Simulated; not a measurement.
Computed with DFT PBE, scalar-relativistic, plane waves, PAW. The screen uses 420 eV, coarse Γ-centred meshes (up to 0.6 Å⁻¹ on the start cell), Gaussian smearing of 0.15 eV, tolerances of 0.08 eV/Å and 0.8 GPa and 16 steps at most, with the symmetry of each start kept. No spin polarisation. Energies are free energies per atom, good to about 0.1 eV/atom between metallic cells, end volumes are rough, and groups of ends are read at 0.1 Å.

Two unrelaxed guesses for MgZn3Se3S:

A.

```
Mg Zn Se S
1.0
     3.65833    2.11214    3.44611
    -3.65833    2.11214    3.44611
     0.00000   -4.22427    3.44611
Mg Zn Se S
1 3 3 1
Direct
  0.25000 0.25000 0.25000
  0.76984 0.19811 0.76984
  0.76984 0.76984 0.19811
  0.19811 0.76984 0.76984
  0.97437 0.46562 0.97437
  0.97437 0.97437 0.46562
  0.46562 0.97437 0.97437
  0.57050 0.57050 0.57050
```

B.

```
Mg Zn Se S
1.0
     5.53098    0.00000    0.00000
     0.00000    5.53098    0.00000
     0.00000    0.00000    5.53098
Mg Zn Se S
1 3 3 1
Direct
  0.00000 0.00000 0.00000
  0.00000 0.50000 0.50000
  0.50000 0.00000 0.50000
  0.50000 0.50000 0.00000
  0.50000 0.00000 0.00000
  0.00000 0.50000 0.00000
  0.00000 0.00000 0.50000
  0.50000 0.50000 0.50000
```

Question: Does the order of the two change on relaxation?

Answer: As given, B is lower by 0.19 eV/atom. Relaxed, A is lower by 0.25 eV/atom, so the order turns round. A goes from R3m at 20.0 Å³/atom to R3m at 23.6 Å³/atom and gains 0.47 eV/atom. B goes from Pm-3m at 21.2 Å³/atom to Pm-3m at 19.4 Å³/atom and gains 0.03 eV/atom. The closest pair in A goes from Zn–Se at 2.29 Å to Zn–S at 2.40 Å. The closest pair in B goes from Mg–Se, Zn–S and Zn–Se at 2.77 Å to Mg–Se, Zn–S and Zn–Se at 2.69 Å. At the end: counting S or Se atoms around Mg and Zn (for each partner element, those within 1.25 times its shortest distance or 1.15 times the sum of covalent radii, where it is the nearest in units of that sum or under 1.3), A has Mg 4, Zn 4 and B has Mg 6, Zn 6.

Run times: of two of the runs behind this (PBE cell relaxation; inputs of 8 atoms), the shorter needed 18 s of wall time and the longer 36 s, on one thread of Intel Xeon at 2.7 GHz. Launch command: `dft run input.yaml --threads 1 --pin off --max-ram 2560MiB --backend cpu --events-out ev --progress --plain --runs-dir out`. The hosts were shared, so the times are rough. The program was a development build.
